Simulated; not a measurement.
The cell below belongs to a search over invented structures; it isn't taken from experiment.

Input and command of a plane-wave DFT calculation:

```yaml
crystal:
  lattice:
    - [4.7587142877, 0.0, 0.0]
    - [-2.3793571439, 4.1211674625, 0.0]
    - [0.0, 0.0, 7.2537465399]
  atoms:
    - { symbol: Zr, position: [0.0, 0.0, 0.5] }
    - { symbol: Zr, position: [0.0, 0.0, 0.0] }
    - { symbol: Se, position: [0.3333333333, 0.6666666667, 0.5] }
    - { symbol: Se, position: [0.6666666667, 0.3333333333, 0.5] }
    - { symbol: S, position: [0.3333333333, 0.6666666667, 0.0] }
    - { symbol: S, position: [0.6666666667, 0.3333333333, 0.0] }
basis:
  ecutwfc: 420
kpoints:
  mp_grid: { grid: [12, 12, 6] }
hamiltonian:
  xc: pbe
scf:
  occupations: { method: gaussian, width: 0.1 }
output:
  forces: true
  stress: true
  eigenvalues: true
  write_density: true
  write_potential: true
  elf: true
  volumetric_format: npy
relax:
  adjacent_minimum: "off"
  f_tol: 0.01
  max_steps: 80
  cell: { stress_tol: 0.05 }
```

```bash
dft run input.yaml --threads 1 --pin off --max-ram 2560MiB --backend cpu --events-out ev --progress --plain --runs-dir out
```

Processor: AMD EPYC (Zen 3), 1 thread, on a host shared with other jobs.

Question: How long does it run, and how much memory does it take?

Answer: About 2.8 min, peak memory 0.65 GiB. It solves 41 bands at 76 k points (after reduction by symmetry) with about 2767 plane waves (on the last cell), in 21 SCF iterations over 3 ionic steps.
